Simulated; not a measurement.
**Charge transition levels of Na started on a Ga site in zincblende GaAs**

Supercell of 64 atoms (a = 11.320 Å, b = 11.320 Å, c = 11.320 Å, α = 90.00°, β = 90.00°, γ = 90.00°), the single k point (¼, ¼, ¼) without its symmetry partners, the program with PAW and plane waves, without spin–orbit coupling. Each charge state was relaxed with PBEsol; where several starts ran, each row takes the lowest. The valence top and gap of the host come from its small cell on a dense mesh, with the band extrema sought between the mesh points, lined up by the mean potential. Energies hold the monopole and alignment terms (assumed dielectric constant 12.9) and put the Fermi level at the host's valence top.

PBEsol (host gap 0.42 eV):

| charge | energy less that of q = +1 (eV) | moment (μB) | nearest atoms to the placed atom or the middle of the vacant sites (Å) |
| --- | --- | --- | --- |
| +1 | 0.000 | 1.0 | As 2.67, As 2.67, As 2.69, As 2.74 |
| 0 | -0.144 | 2.0 | As 2.65, As 2.65, As 2.65, As 2.70 |
| −1 | 0.034 | 1.0 | As 2.62, As 2.62, As 2.63, As 2.67 |
| −2 | 0.495 | 0 (no spin) | As 2.57, As 2.57, As 2.58, As 2.61 |

Question: Where do the PBEsol transition levels lie? A level (q/q′) is [E(q′) − E(q)]/(q − q′).

Answer: Among the charges computed, from the valence top: (+1/0) at -0.14 eV, below the gap; (0/−1) at 0.18 eV; (−1/−2) at 0.46 eV, above the gap.

A level within a few tenths of an eV of an edge may be shallow, or near the edge only because that functional's gap is too small. A cell of this size at one k point can't place a shallow carrier.

A level outside the gap means that one of its two charge states isn't stable for a Fermi level in the gap, in this cell.

Sodium brings two fewer valence electrons than the gallium it replaces, so it should act as a double acceptor, with holes in states derived mainly from As 4p. The neutral moment of 2.0 μB fits two parallel holes in such states, and the 1.0 μB at −1 fits a single remaining one. The +1 state breaks this pattern: a third parallel hole would raise the moment, yet it falls to 1.0 μB, which suggests spin pairing or a more delocalised hole.

The listed Na–As distances shorten with every added electron. Filling the As-derived states makes the neighbouring arsenic more negative and probably strengthens its attraction to Na⁺, against the outward push of an ion larger than Ga³⁺.

The calculation gives no window in the gap for −2, the closed-shell charge expected of a double acceptor. The likely cause is the strongly underestimated PBEsol gap, so this absence doesn't count against double-acceptor behaviour in real GaAs. Nor do the energies show whether sodium prefers the gallium site to an interstitial one.

Wall times, where recorded: PBEsol single point (4 runs), 0.2 to 8.4 s each on 2 to 8 threads, plus one NVIDIA GB300 GPU for one of the runs; PBEsol relaxation (4 runs, 64 atoms), 4.7 to 21 s each on one NVIDIA GB200 or H100 GPU, with 4 to 11 threads. They ran on 2 to 11 threads of AMD EPYC 7R13 or Arm Neoverse V2 (where recorded), plus one NVIDIA GB200 or GB300 or H100 GPU for 5 of the runs. Launch command of the longest: `dft run in.yaml --threads 11 --pin off --max-ram 161500MiB --runs-dir r --events-out ev --progress --plain --backend cuda --devices 0, --max-vram 75GiB`. The times give a sense of scale, and aren't a controlled comparison. Some machines were shared, so the times are rough. The program was a development build.
